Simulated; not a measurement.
Computed with DFT PBE, scalar-relativistic, plane waves, PAW. Settings: cutoff 420 eV, Γ-centred meshes spaced at most about 0.3 Å⁻¹, and about 0.25 Å⁻¹ or finer for metals (2π included), Gaussian smearing. No spin polarisation.

Each guess is relaxed in cell and atoms at zero pressure, on a coarse mesh first where it starts far from rest and then on a converged one. The steps can't lower the symmetry of the start, but it can rise. Energies are static (0 K, no zero-point motion).

Two unrelaxed guesses for ZrPdSe₄:

A.

```xyz
6
Lattice="3.9846 0.0000 0.0000 -1.9923 3.4508 0.0000 0.0000 0.0000 8.8476" Properties=species:S:1:pos:R:3 pbc="T T T"
Zr    0.0000    0.0000    4.4238
Pd    0.0000    0.0000    0.0000
Se    1.9923    1.1503    2.0676
Se    0.0000    2.3005    6.7800
Se    0.0000    2.3005    2.0676
Se    1.9923    1.1503    6.7800
```

B.

```xyz
6
Lattice="0.0000 4.0955 4.0955 4.0955 0.0000 4.0955 4.0955 4.0955 0.0000" Properties=species:S:1:pos:R:3 pbc="T T T"
Zr    6.1433    6.1433    6.1433
Pd    0.0000    0.0000    0.0000
Se    5.1213    5.1213    3.0697
Se    3.0697    5.1213    5.1213
Se    3.0697    3.0697    3.0697
Se    5.1213    3.0697    5.1213
```

Question: Where do they end, and which end is lower?

Answer: A ends lower, by 0.39 eV/atom. A: P6/mmm at 20.3 Å³/atom → P6/mmm at 20.1 Å³/atom; B: F-43m at 22.9 Å³/atom → F-43m at 20.3 Å³/atom. Counting Se atoms around Pd and Zr (those within 1.25 times the shortest such distance or 1.15 times the sum of covalent radii; the shortest distance is added where it is long for a bond), the end of A and the end of B both have Zr 12, Pd 12 from 3.3 Å. The end of A holds Se–Se pairs (shortest 2.59 Å); in the end of B the shortest Se–Se distance is 2.78 Å, near bonding range too. End of A. Conventional cell: a = 4.928 Å, c = 5.746 Å. Around Zr lie 2 Pd at 2.87 Å and 12 Se at 3.13 Å; Pd has 2 Zr at 2.87 Å and 12 Se at 3.25 Å; Se is surrounded by 1 Se at 2.59 Å, 3 Se at 2.85 Å, 3 Zr at 3.13 Å, 1 Se at 3.16 Å and 3 Pd at 3.25 Å. End of B. Conventional cell: a = 7.869 Å. Zr has 12 Se at 3.26 Å and 4 Pd at 3.41 Å; Pd has 12 Se at 3.26 Å and 4 Zr at 3.41 Å; Se is surrounded by 6 Se at 2.78 Å, 3 Pd at 3.26 Å and 3 Zr at 3.26 Å.

Ends held by symmetry can be saddle points. Neither end is the lowest form computed: that has space group I422 (No. 97) and lies 0.51 eV/atom below the better end. Some structure types and database cells were kept out of the candidates from the start, so a known form may be missing.
